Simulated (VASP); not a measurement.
Runs of VASP 6.6.1 on GdSe. The structure is cubic, space group Fm-3m (No. 225). The conventional cell has a = 5.771 Å, b = 5.771 Å, c = 5.771 Å, α = 90.00°, β = 90.00°, γ = 90.00°. Gd (site symmetry m-3m) is surrounded by 6 Se at 2.89 Å. Around Se (site symmetry m-3m) lie 6 Gd at 2.89 Å. The cell comes from a database or a generator and needn't be the stable form of this composition.

| level | spin | U | fixed moment (μB) | gap on the mesh (eV) | pressure (GPa) | moment (μB) |
| --- | --- | --- | --- | --- | --- | --- |
| LDA+U | collinear, ferromagnetic start | Gd f U = 5 eV | 0 | - | 0.1 | 0.00 |
| LDA+U | collinear, ferromagnetic start | Gd f U = 2 eV | - | none | -2.9 | 6.98 |
| LDA+U | collinear, ferromagnetic start | Gd f U = 5 eV | - | none | -2.8 | 7.08 |
| LDA+U | collinear, random start | Gd f U = 5 eV | - | - | -2.8 | 7.08 |
| PBEsol+U | collinear, ferromagnetic start | Gd f U = 8 eV | - | none | (a) | 7.08 |

Alike in all rows: task single point; potentials or basis VASP PAW PBE potentials, release 64 (Gd, Se); cell as given; k mesh 6 × 6 × 6; cutoff (eV) 520; smearing gaussian 0.05 eV.

Fill in the values left out.

(a) -0.3.

Caveats: the PAW data sets were made with another functional, which shifts forces and pressure a little; spin-orbit coupling is left out, which moves the levels of the heavy elements; a cell with one magnetic atom can't hold antiferromagnetic order, which such compounds often take (some runs); the moment is held away from its start (some runs); the total moment is fixed, so each spin has its own Fermi level (some runs); the bands computed are all filled at some k points, so no gap is given (some runs).

A k mesh can miss the band edges, and the runs leave out spin-orbit coupling on Gd, Se.

A gap of «none» marks a metal or a gap under the smearing width.

Wall times with 2 atoms in the input: LDA+U single point (4 runs), 27 s to 1.9 min each; PBEsol+U single point, 2.4 min. They ran on one MPI rank of AMD EPYC 9R45 (Zen 5). Launch command: `mpirun -np 1 vasp_std > vasp.out`. Each time covers all that its run computed. The hosts were shared with other jobs.
